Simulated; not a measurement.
**LaAs: pressure up to the limit of the methods**

One table from this session's results is given with a row withheld; the runs are named, their logs left out.

Computed with an electronic-structure code (DFT PBE, with the methods named in each step, unless a step's input says otherwise).

**The structure to begin with**

Symmetry: Fm-3m, No. 225, cubic system. Conventional cell: a = 5.950 Å, b = 5.950 Å, c = 5.950 Å, α = 90.00°, β = 90.00°, γ = 90.00°. La (site symmetry m-3m) is surrounded by 6 As at 2.97 Å. As (site symmetry m-3m) has 6 La at 2.97 Å in its first shell of neighbours.

Structure file:

```cif
data_structure
_symmetry_space_group_name_H-M 'P 1'
_symmetry_Int_Tables_number 1
_cell_length_a 4.2071
_cell_length_b 4.2071
_cell_length_c 4.2071
_cell_angle_alpha 60.000
_cell_angle_beta 60.000
_cell_angle_gamma 60.000
_cell_volume 52.65
loop_
_atom_site_label
_atom_site_type_symbol
_atom_site_fract_x
_atom_site_fract_y
_atom_site_fract_z
_atom_site_occupancy
La1 La 0.00000 0.00000 0.00000 1
As1 As 0.50000 0.50000 0.50000 1
```

Whether this phase is the stable one at these pressures isn't tested.

Atoms are numbered in the order of the input: La1, As2.

Set-up of the first run:

The input, input.yaml:

```yaml
crystal:
  lattice:
    - [0.0, 2.9748806091, 2.9748806091]
    - [2.9748806091, 0.0, 2.9748806091]
    - [2.9748806091, 2.9748806091, 0.0]
  atoms:
    - { symbol: La, position: [0.0, 0.0, 0.0] }
    - { symbol: As, position: [0.5, 0.5, 0.5] }
kpoints:
  mp_grid: { grid: [12, 12, 12] }
scf:
  occupations: { method: fermi_dirac, width: 0.05 }
hamiltonian:
  xc: pbe
  pseudopotentials: { kind: paw }
output:
  forces: true
  stress: true
  write_density: true
  write_potential: true
  elf: true
  volumetric_format: npy
relax:
  f_tol: 0.005
  max_steps: 40
  cell: {}
```

Command:

```bash
$ dft run input.yaml --threads 1 --pin off --max-ram 2048MiB --backend cpu --events-out ev --progress --plain --runs-dir out
```

Among the steps run: Cell relaxed at zero pressure, PAW; Volume scaled by 1, PAW; Volume scaled by 0.95, PAW; Volume scaled by 0.85, PAW; Volume scaled by 0.75, PAW; Volume scaled by 0.65, PAW; Volume scaled by 0.55, PAW; Volume scaled by 0.45, PAW; Volume scaled by 0.4, PAW; Volume scaled by 0.4, PAW (level accurate).

One of the session's tables, all rows but one given; the rest of the session is left out.

```
              method  volume over the first  volume (Å³/atom)  pressure (GPa)
                 PAW                      1            29.694            0.03
                 PAW                   0.95            28.210            3.75
                 PAW                   0.85            25.240           14.73
                 PAW                   0.75            22.271           33.29
                 PAW                   0.65            19.301           65.16
                 PAW                   0.55            16.332          117.93
                 PAW                   0.45            13.362          219.09
                 PAW                    0.4            11.878          303.49
PAW (level accurate)                    0.4                 ?               ?
```

Estimate the missing values for PAW (level accurate), 0.4.

As computed: volume (Å³/atom): 11.878; pressure (GPa): 303.62.

Caveats from the session: At pressures up to 304 GPa the PAW spheres may overlap and frozen cores may not hold, so those PAW values are rough without an all-electron check.

Timing: 10 timed runs behind this (inputs of 2 atoms) took 3.3 to 20 s of wall time each (median 4.2 s), on one thread of Arm Neoverse V2. The hosts were shared, so the times are rough. The program was a development build.
